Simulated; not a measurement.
# GaN (F-43m) under biaxial strain in the (001) plane, part 2 of 3

Aim: how do the optical modes of GaN (F-43m) shift and split under this strain?

DFT LDA, scalar-relativistic, plane waves, PAW; PAW set soft_1.

So far. Step 3 (Tight relaxation): The forces vanish by symmetry and the pressure is -0.001 GPa, within the tolerances set. The cell now holds 11.05 Å³/atom.

### Step 4. Zone-centre response at rest

The modes at rest are the reference of the series, and the response to a field gives the dielectric tensor and the Born charges.

The input, input.yaml:

```yaml
crystal:
  lattice:
    - [0.0, 2.227602511, 2.227602511]
    - [2.227602511, 0.0, 2.227602511]
    - [2.227602511, 2.227602511, 0.0]
  atoms:
    - { symbol: "N", position: [0.25, 0.25, 0.25] }
    - { symbol: Ga, position: [0.0, 0.0, 0.0] }
kpoints:
  mp_grid: { grid: [12, 12, 12] }
hamiltonian:
  xc: lda
  pseudopotentials: { kind: paw, paw: { folder: soft_1 }, xc_functional: pbe }
scf:
  occupations: { method: fixed }
output:
  eigenvalues: true
phonons:
  method: dfpt
  dielectric: true
  rigid_motions: translations
```

Launch:

```
> dft run input.yaml --threads 4 --pin off --max-ram 10240MiB --backend cpu --events-out ev --progress --plain --runs-dir out
```

Numbers of over 12 decimals in the logs are rounded to 6 here.

Log:

```text
[...]
Crystal: 2 atoms, lattice volume = 22.108 Å³
Basis set: ecut = 420 eV, 411 PW (Γ), exchange–correlation on 48×48×48 points (8 copies of the dense FFT grid, shifted against one another)
Bands: 13, of which v1, the nominal top of the filled ones, is band 9 counted from 1 (8 counted from 0)
Symmetry: 24 space group operations
k-points: 280 of 1728 (irreducible under 4 space group operations, time reversal used)
[...]
SCF iter   1: F=—  HF=-4082.731356 eV  |F-HF|=—  |Δ(HF+E_count)|=         —  Δρ=1.07e-1  dr2=2.22e0  ethr=3.10e-3  ⟨swp⟩=4.0  Hψ=16107  notcnv=0  defer=373
[...]
SCF iter   8: F=-4082.087849 eV  HF=-4082.087849 eV  |F-HF|=6.46e-11  |Δ(HF+E_count)|=   1.81e-9  Δρ=7.47e-7  dr2=7.39e-11  ethr=1.00e-12  ⟨swp⟩=5.6  Hψ=22404  notcnv=0
SCF 1 converged in 8 iterations: F = -4082.087849 eV  dr2 = 7.39e-11
[...]
NSCF: frozen V_eff on 1 k-points
DFPT response loops at Γ: preconditioner auto → none (the input reference at scf.mixing.eps_inf says where Resta's filter doesn't serve); β = 0.50; Broyden in place of MSR1
── the response to a field inside a basis, on 12×12×12 k-points: an SCF that follows is theirs, and a resumed run solves both again ──
Bands: 10, of which v1, the nominal top of the filled ones, is band 9 counted from 1 (8 counted from 0)
k-points: 182 of 1728 (irreducible under 6 space group operations, time reversal used)
[...]
Eigensolver: Dense (182 Hₖ)
SCF iter   1: F=—  HF=-4082.089891 eV  |F-HF|=—  |Δ(HF+E_count)|=         —  Δρ=4.98e-4  dr2=9.51e-6  ethr=1.00e-1
[...]
SCF iter   4: F=-4082.089890 eV  HF=-4082.089890 eV  |F-HF|=5.46e-9  |Δ(HF+E_count)|=   1.03e-6  Δρ=1.35e-5  dr2=1.52e-8  ethr=1.31e-8
SCF 1 converged in 4 iterations: F = -4082.089890 eV  dr2 = 1.52e-8
[...]
SCF converged after 8 iterations
Free energy (F): -4082.087849 eV
[...]
Internal energy: -4082.087849 eV  (E = F + TS)
E sigma→0 (E₀):  -4082.087849 eV
Fermi energy:    9.805449 eV
[...]
--- Band table (eV; the first three rows and the last of 280) ---
  k-point 0: bands = [... 5 lower, -3.4683, 9.8054, 9.8054, 9.8054, 11.7667, 20.1474, 20.1474, 20.1474]
  k-point 1: bands = [... 5 lower, -3.4695, 8.9955, 9.7252, 9.7252, 12.3903, 19.7771, 20.2706, 20.2706]
  k-point 2: bands = [... 5 lower, -3.4701, 7.5114, 9.5173, 9.5173, 13.3165, 19.0935, 20.5188, 20.5188]
  k-point 279: bands = [... 5 lower, -1.2721, 3.8936, 5.9120, 5.9422, 15.9946, 18.3826, 20.2309, 20.8609]
--- Phonons (Γ-DFPT): 2 representative perturbations + reference, on 280 of 1728 k-points (Σ response iterations 6) ---
  k mesh reduced under 4 symmetry operations, with k and −k counted as one. Each operation leaves every solved perturbation unchanged. A smaller set is not considered because the run solves the response to a homogeneous field
  ASR residual: 3.832e-4 → 0.000e0 eV/Å²; symmetrization residual: 1.192e-6 eV/Å²
  ASR residual per site (eV/Å²): 3.83e-4 3.41e-4
  Γ frequencies (cm⁻¹): 0.00 0.00 0.00 552.51 552.51 552.51
  ε∞ (high-frequency dielectric tensor):
        5.757675     0.000000     0.000000
        0.000000     5.757675     0.000000
        0.000000     0.000000     5.757675
  ε⁰ (static dielectric tensor: ions relaxed, cell fixed):
       10.087917     0.000000    -0.000000
        0.000000    10.087917     0.000000
       -0.000000     0.000000    10.087917
  ε⁰ − ε∞ (ionic part):
        4.330243     0.000000    -0.000000
        0.000000     4.330243     0.000000
       -0.000000     0.000000     4.330243
  softest optical mode at Γ: 552.51 cm⁻¹; the repairs (sum rule, projections) moved no ω² at Γ by more than (2.75 cm⁻¹)²
  Born effective charges Z* (e; rows j = field, columns β = displacement):
    site 0:
        -2.63196    0.00000    0.00000
        -0.00000   -2.63196   -0.00000
         0.00000   -0.00000   -2.63196
    site 1:
         2.63196   -0.00000   -0.00000
         0.00000    2.63196    0.00000
        -0.00000    0.00000    2.63196
  Z* charge neutrality: 1.742e-4 e pre-enforcement
  solved inside a basis spanned on kpoints, on 12×12×12 k-points, its susceptibility summed on 16×16×16: ε∞ is read to err by 1.5e-2, Z* by 1.3e-2 e (field_mesh: kpoints solves on kpoints); Z* is corrected for what the basis lacks
  optical modes at Γ without the LO–TO term, one row a degenerate level:
      ω (cm⁻¹)  modes    IR ((D/Å)²/amu)
        552.51      3            41.1057
  optical modes at Γ + LO–TO along q̂ = [1.0000, 0.0000, 0.0000]:
      ω (cm⁻¹)  modes    IR ((D/Å)²/amu)
        552.51      2            27.4038
        731.34      1            13.7019
  optical modes at Γ + LO–TO along q̂ = [0.0000, 1.0000, 0.0000]:
      ω (cm⁻¹)  modes    IR ((D/Å)²/amu)
        552.51      2            27.4038
        731.34      1            13.7019
  optical modes at Γ + LO–TO along q̂ = [0.0000, 0.0000, 1.0000]:
      ω (cm⁻¹)  modes    IR ((D/Å)²/amu)
        552.51      2            27.4038
        731.34      1            13.7019
```

The job ended after 28 s (4 threads of Intel Xeon at 2.70GHz, shared host; peak memory 0.67 GiB).

Numbers from this step:

- sum-rule residual before enforcement: 3.83e-4 eV/Å²
- miss of the charge sum rule: 1.74e-4 e
- estimated error of the dielectric tensor: 0.01491
- estimated error of the Born charges: 0.01347 e
- point group: -43m
- highest optical mode at the zone centre (no LO-TO term): 552.5 cm⁻¹
- lowest optical zone-centre mode: 552.5 cm⁻¹
- mean high-frequency dielectric constant: 5.758
- largest Born charge (third of the trace): -2.632 e
- mean static dielectric constant: 10.09
- top of the zone-centre spectrum with the field: 731.3 cm⁻¹

Without the LO-TO term. Patterns of degenerate modes are one choice out of their space. The modes at Γ (shares of kinetic energy by element, %):

```tsv
mode	frequency (cm⁻¹)	symmetry	N %	Ga %
1	0.0	acoustic	17	83
2	0.0	acoustic	17	83
3	0.0	acoustic	17	83
4	552.5	T2	83	17
5	552.5	T2	83	17
6	552.5	T2	83	17
```

Displacements in mode 4 (552.5 cm⁻¹), the largest set to 1:
```
N1   0.00  1.00  0.00
Ga2  0.00 -0.20  0.00
```

Optical modes at the zone centre, without and with the macroscopic field of the longitudinal modes; each column is sorted by frequency, so a row need not hold one and the same mode. Modes with and without the field, by row:

```tsv
rank among optical modes	no field (cm⁻¹)	q along (1, 0, 0) (cm⁻¹)
1	552.5	552.5
2	552.5	552.5
3	552.5	731.3
```

Born charge (rows field, columns displacement) (e), principal values of the symmetric part by kind of site:

```tsv
atom	atoms with these values	low	middle	high	mean
N1	1	-2.63	-2.63	-2.63	-2.63
Ga2	1	2.63	2.63	2.63	2.63
```

In full for Ga2:

```
2.63 0.00 0.00
0.00 2.63 0.00
0.00 0.00 2.63
```

High-frequency dielectric tensor:

```
5.76 0.00 0.00
0.00 5.76 0.00
0.00 0.00 5.76
```

Static dielectric tensor (ions relaxed, fixed cell):

```
10.09  0.00  0.00
 0.00 10.09  0.00
 0.00  0.00 10.09
```

Transverse modes. Lines of the infrared spectrum (strongest = 100):

```tsv
position (cm⁻¹)	label	relative intensity
552	T2	100
```

Before it was imposed, the acoustic sum rule was missed by 3.8e-4 eV/Å² and the charge sum rule by 1.7e-4 e. Small misses are needed for a sound result but don't prove that mesh and cutoff are converged. The lowest optical mode is real, 553 cm⁻¹.

### Step 5. Relaxation of a member: biaxial strain of +4 % in the (001) plane

The cell takes a biaxial strain of +4 % in the (001) plane. The strained lengths are held, while the rest of the cell and the atoms relax.

input.yaml, the sections that differ from step 4:

```yaml
crystal:
  lattice:
    - [0.0, 2.3167066114, 2.1513456597]
    - [2.3167066114, 0.0, 2.1513456597]
    - [2.3167066114, 2.3167066114, 0.0]
  atoms:
    - { symbol: "N", position: [0.25, 0.25, 0.25] }
    - { symbol: Ga, position: [0.0, 0.0, 0.0] }
  conventional_axes: [[-1, 1, 1], [1, -1, 1], [1, 1, -1]]
output:
  forces: true
  stress: true
  eigenvalues: true
relax:
  adjacent_minimum: "off"
  f_tol: 0.001
  max_steps: 60
  cell: { stress_tol: 0.01, fix: [a, b, gamma] }
# kpoints, hamiltonian, scf: as in step 4
# phonons: removed
```

Log:

```text
[...]
Crystal: 2 atoms, lattice volume = 23.093 Å³
Basis set: ecut = 420 eV, 459 PW (Γ)
Bands: 13, of which v1, the nominal top of the filled ones, is band 9 counted from 1 (8 counted from 0)
Symmetry: 8 space group operations
[...]
k-points: 163 of 1728 (time reversal used)
[...]
k-point 162: bands = [... 5 lower, -1.7506, 3.7540, 6.1664, 6.1664, 12.2792, 14.8729, 21.6571, 22.7982]
--- Relaxed structure (4 steps of the walk, 4 accepted, 2 SCFs on fresh bases) ---
[...]
cell:  # Å, volume = 22.8055 Å³
    - [7.435648862448535e-19, 2.3167066114, 2.124556]
    - [2.3167066114, 0, 2.124556]
    - [2.3167066114, 2.3167066114, 8.007182296351941e-19]
  atoms:
    - { symbol: N, position: [0.25, 0.25, 0.25] }
    - { symbol: Ga, position: [0, 0, 0] }
[key lines of the parts left out:]
SCF converged after 5 iterations
Free energy (F): -4082.032801 eV
Fermi energy:    9.555654 eV
P = ⅓ Tr σ = -6.3847 GPa (-63.847 kbar)
```

Run time: 16 s. Hardware: 4 threads; peak memory 0.42 GiB; 57 s of CPU time.

The steps of the relaxation:

```tsv
step	energy less that of the first step (eV)	largest force component (eV/Å)	pressure (GPa)	volume (Å³)
1	0.0000	0.0000	-8.37	23.09
2	-0.0024	0.0000	-7.17	22.92
3	-0.0030	0.0000	-6.39	22.81
4*	-0.0024	0.0000	-6.43	22.81
5	-0.0024	0.0000	-6.38	22.81
6*	-0.0024	0.0000	-6.38	22.81
```

Relaxation steps marked * repeat the geometry before them on a plane-wave basis chosen anew for their cell, so energy and pressure can jump there.

Forces are held to the 8 operations that the run works with; a distortion that breaks them can't arise in this run.

```tsv
conventional cell, symmetrised	before	after	change
a (Å)	3.276	3.276	-0.0 %
b (Å)	3.276	3.276	-0.0 %
c (Å)	4.303	4.249	-1.2 %
volume (Å³/atom)	11.55	11.40	-1.2 %
```

The relaxed structure:

```
N Ga
1.0
     0.00000    2.31671    2.12456
     2.31671    0.00000    2.12456
     2.31671    2.31671    0.00000
N Ga
1 1
Direct
  0.25000 0.25000 0.25000
  0.00000 0.00000 0.00000
```

This step gave:

```yaml
pressure: -6.385 GPa
gap_on_the_k_mesh: 1.510 eV
volume_per_atom: 11.40 Å³
```

The forces vanish by symmetry.

### Step 6. Zone-centre modes of the member: biaxial strain of +4 % in the (001) plane

The zone-centre modes follow for biaxial strain of +4 % in the (001) plane, with the response to a field.

input.yaml, the sections that differ from step 5:

```yaml
crystal:
  lattice:
    - [0.0, 2.3167066114, 2.1245559113]
    - [2.3167066114, 0.0, 2.1245559113]
    - [2.3167066114, 2.3167066114, 0.0]
  atoms:
    - { symbol: "N", position: [0.25, 0.25, 0.25] }
    - { symbol: Ga, position: [0.0, 0.0, 0.0] }
output:
  eigenvalues: true
phonons:
  method: dfpt
  dielectric: true
  rigid_motions: translations
# kpoints, hamiltonian, scf: as in step 5
# relax: removed
```

Log:

```text
[...]
Crystal: 2 atoms, lattice volume = 22.806 Å³
Basis set: ecut = 420 eV, 451 PW (Γ), exchange–correlation on 48×48×48 points (8 copies of the dense FFT grid, shifted against one another)
Bands: 13, of which v1, the nominal top of the filled ones, is band 9 counted from 1 (8 counted from 0)
Symmetry: 8 space group operations
k-points: 868 of 1728 (irreducible under 1 space group operation, time reversal used)
[...]
SCF iter   1: F=—  HF=-4082.629535 eV  |F-HF|=—  |Δ(HF+E_count)|=         —  Δρ=1.02e-1  dr2=2.07e0  ethr=3.10e-3  ⟨swp⟩=4.0  Hψ=50443  notcnv=0  defer=1253
[...]
SCF iter   9: F=-4082.032801 eV  HF=-4082.032801 eV  |F-HF|=0.00e0  |Δ(HF+E_count)|=  2.86e-11  Δρ=5.47e-8  dr2=5.82e-13  ethr=1.00e-12  ⟨swp⟩=6.0  Hψ=58759  notcnv=0
SCF 1 converged in 9 iterations: F = -4082.032801 eV  dr2 = 5.82e-13
[...]
Bands: 10, of which v1, the nominal top of the filled ones, is band 9 counted from 1 (8 counted from 0)
k-points: 468 of 1728 (irreducible under 2 space group operations, time reversal used)
[...]
Eigensolver: Dense (468 Hₖ)
SCF iter   1: F=—  HF=-4082.035009 eV  |F-HF|=—  |Δ(HF+E_count)|=         —  Δρ=4.92e-4  dr2=9.65e-6  ethr=1.00e-1
[...]
SCF iter   4: F=-4082.035008 eV  HF=-4082.035008 eV  |F-HF|=7.45e-9  |Δ(HF+E_count)|=   1.11e-6  Δρ=1.40e-5  dr2=1.79e-8  ethr=1.46e-8
SCF 1 converged in 4 iterations: F = -4082.035008 eV  dr2 = 1.79e-8
[...]
WARN: field response: ε∞ stands inside a basis, on 12×12×12 points; the force constants stand on the 12×12×12 k-mesh, whose period is 13.25 times the interband length at k = (0.0000, 0.0000, 0.0000), direct gap 1.510 eV, under 14: take them and everything formed from them as unconverged, and compare with a denser kpoints.mp_grid
SCF converged after 9 iterations
Free energy (F): -4082.032801 eV
[...]
Internal energy: -4082.032801 eV  (E = F + TS)
E sigma→0 (E₀):  -4082.032801 eV
Fermi energy:    9.555654 eV
[...]
--- Band table (eV; the first three rows and the last of 868) ---
  k-point 0: bands = [... 5 lower, -3.9540, 9.2049, 9.2049, 9.5557, 11.0657, 19.3609, 19.6059, 19.6059]
  k-point 1: bands = [... 5 lower, -3.9555, 8.4778, 9.1150, 9.3920, 11.7225, 19.0178, 19.6757, 19.6995]
  k-point 2: bands = [... 5 lower, -3.9552, 7.0382, 8.8801, 9.2150, 12.6515, 18.2795, 19.7493, 20.0749]
  k-point 867: bands = [... 5 lower, -2.5537, 2.2115, 8.0421, 8.6396, 13.7146, 17.9746, 18.9414, 20.4133]
[...]
k mesh reduced under 1 symmetry operation, with k and −k counted as one. Each operation leaves every solved perturbation unchanged. A smaller set is not considered because the run solves the response to a homogeneous field
  ASR residual: 2.226e-5 → 0.000e0 eV/Å²; symmetrization residual: 2.555e-6 eV/Å²
  ASR residual per site (eV/Å²): 2.23e-5 1.93e-5
  Γ frequencies (cm⁻¹): 0.00 0.00 0.00 506.87 528.66 528.66
  ε∞ (high-frequency dielectric tensor):
        6.059636     0.000000     0.000000
        0.000000     6.059636     0.000000
        0.000000     0.000000     5.938566
  ε⁰ (static dielectric tensor: ions relaxed, cell fixed):
       10.952598     0.000000     0.000000
        0.000000    10.952598    -0.000000
        0.000000    -0.000000    10.644802
  ε⁰ − ε∞ (ionic part):
        4.892961     0.000000     0.000000
        0.000000     4.892961    -0.000000
        0.000000    -0.000000     4.706236
[...]
Born effective charges Z* (e; rows j = field, columns β = displacement):
    site 0:
        -2.71887   -0.00000   -0.00000
        -0.00000   -2.71887   -0.00000
         0.00000   -0.00000   -2.55661
    site 1:
         2.71887    0.00000    0.00000
         0.00000    2.71887    0.00000
         0.00000    0.00000    2.55661
  Z* charge neutrality: 6.306e-4 e pre-enforcement
[...]
optical modes at Γ without the LO–TO term, one row a degenerate level:
      ω (cm⁻¹)  modes    IR ((D/Å)²/amu)
        506.87      1            12.9286
        528.66      2            29.2434
  optical modes at Γ + LO–TO along q̂ = [1.0000, 0.0000, 0.0000]:
      ω (cm⁻¹)  modes    IR ((D/Å)²/amu)
        506.87      1            12.9286
        528.66      1            14.6217
        710.74      1            14.6217
  optical modes at Γ + LO–TO along q̂ = [0.0000, 1.0000, 0.0000]:
      ω (cm⁻¹)  modes    IR ((D/Å)²/amu)
        506.87      1            12.9286
        528.66      1            14.6217
        710.74      1            14.6217
  optical modes at Γ + LO–TO along q̂ = [0.0000, 0.0000, 1.0000]:
      ω (cm⁻¹)  modes    IR ((D/Å)²/amu)
        528.66      2            29.2434
        678.62      1            12.9286
```

It took 85 s on 4 threads; peak memory 1.3 GiB.

This step gave:

```
sum-rule residual before enforcement                    : 2.23e-5 eV/Å²
miss of the charge sum rule                             : 6.31e-4 e
estimated error of the dielectric tensor                : 0.01762
estimated error of the Born charges                     : 0.01429 e
point group                                             : -42m
highest optical mode at the zone centre (no LO-TO term) : 528.7 cm⁻¹
lowest optical zone-centre mode                         : 506.9 cm⁻¹
mean high-frequency dielectric constant                 : 6.019
largest Born charge (third of the trace)                : -2.665 e
mean static dielectric constant                         : 10.85
top of the zone-centre spectrum with the field          : 710.7 cm⁻¹
```

Without the LO-TO term. Patterns of degenerate modes are one choice out of their space. Modes at Γ, with each element's share of the kinetic energy:

```tsv
mode	frequency (cm⁻¹)	symmetry	N %	Ga %
1	0.0	acoustic	17	83
2	0.0	acoustic	17	83
3	0.0	acoustic	17	83
4	506.9	B2	83	17
5	528.7	E	83	17
6	528.7	E	83	17
```

Transverse modes. Infrared lines, with heights relative to the strongest:

```tsv
position (cm⁻¹)	label	relative intensity
507	B2	44
529	E	100
```

Without the LO-TO term the lowest optical mode is real, 507 cm⁻¹, and the highest lies at 528.7 cm⁻¹.

The log warns of the k mesh: “the force constants stand on the 12×12×12 k-mesh, whose period is 13.25 times the interband length at k = (0.0000, 0.0000, 0.0000), direct gap 1.510 eV, under 14: take them and everything formed from them as unconverged”. So the frequencies of this run count as unconverged too.

### Step 7. Relaxation of a member: biaxial strain of -4 % in the (001) plane

The cell takes a biaxial strain of -4 % in the (001) plane. The strained lengths are held, while the rest of the cell and the atoms relax.

input.yaml, the sections that differ from step 6:

```yaml
crystal:
  lattice:
    - [0.0, 2.1384984106, 2.2982036729]
    - [2.1384984106, 0.0, 2.2982036729]
    - [2.1384984106, 2.1384984106, 0.0]
  atoms:
    - { symbol: "N", position: [0.25, 0.25, 0.25] }
    - { symbol: Ga, position: [0.0, 0.0, 0.0] }
  conventional_axes: [[-1, 1, 1], [1, -1, 1], [1, 1, -1]]
output:
  forces: true
  stress: true
  eigenvalues: true
relax:
  adjacent_minimum: "off"
  f_tol: 0.001
  max_steps: 60
  cell: { stress_tol: 0.01, fix: [a, b, gamma] }
# kpoints, hamiltonian, scf: as in step 6
# phonons: removed
```

Log:

```text
[...]
Crystal: 2 atoms, lattice volume = 21.020 Å³
Basis set: ecut = 420 eV, 403 PW (Γ)
Bands: 13, of which v1, the nominal top of the filled ones, is band 9 counted from 1 (8 counted from 0)
Symmetry: 8 space group operations
[...]
k-points: 163 of 1728 (time reversal used)
[...]
k-point 162: bands = [... 5 lower, -1.3100, 3.3096, 7.9261, 7.9261, 14.2076, 18.2831, 21.7050, 25.3136]
--- Relaxed structure (5 steps of the walk, 5 accepted, 2 SCFs on fresh bases) ---
[...]
cell:  # Å, volume = 21.2252 Å³
    - [-6.221309528075446e-19, 2.1384984106, 2.320618]
    - [2.1384984106, 0, 2.320618]
    - [2.1384984106, 2.1384984106, -5.788982366759477e-19]
  atoms:
    - { symbol: N, position: [0.25, 0.25, 0.25] }
    - { symbol: Ga, position: [0, 0, 0] }
[key lines of the parts left out:]
SCF converged after 5 iterations
Free energy (F): -4082.021216 eV
Fermi energy:    10.615362 eV
P = ⅓ Tr σ = 8.4316 GPa (84.316 kbar)
```

The job ended after 13 s (4 threads; peak memory 0.41 GiB; 48 s of CPU time).

Relaxation path:

```tsv
step	energy less that of the first step (eV)	largest force component (eV/Å)	pressure (GPa)	volume (Å³)
1	0.0000	0.0000	10.92	21.02
2	-0.0017	0.0000	9.37	21.14
3	-0.0018	0.0000	8.45	21.22
4	-0.0018	0.0000	8.44	21.22
5*	-0.0024	0.0000	8.48	21.22
6	-0.0024	0.0000	8.43	21.23
7*	-0.0024	0.0000	8.43	21.23
```

Relaxation steps marked * repeat the geometry before them on a plane-wave basis chosen anew for their cell, so energy and pressure can jump there.

The run keeps the 8 symmetry operations that it works with, so distortions that break them were not tested.

```tsv
conventional cell, symmetrised	before	after	change
a (Å)	3.024	3.024	+0.0 %
b (Å)	3.024	3.024	+0.0 %
c (Å)	4.596	4.641	+1.0 %
volume (Å³/atom)	10.51	10.61	+1.0 %
```

Final coordinates:

```xyz
2
Lattice="0.0000 2.1385 2.3206 2.1385 0.0000 2.3206 2.1385 2.1385 0.0000" Properties=species:S:1:pos:R:3 pbc="T T T"
N     1.0692    1.0692    1.1603
Ga    0.0000    0.0000    0.0000
```

This step gave:

| Property | Result |
| --- | --- |
| pressure | 8.432 GPa |
| gap on the k-mesh | 2.053 eV |
| volume per atom | 10.61 Å³ |

The forces vanish by symmetry.

The cell grew by 1.0 % in volume.

(Continued in part 3 of 3.)

[Logs are printed without paths, hosts, clocks, repeated set-up lines and the standing remarks that a program may print on its own settings, such as how far it seeks lower states.]

[Hosts, paths, dates, database ids (printed as entryN), source tags and the programs' standing remarks are cut or masked in the printed files.]
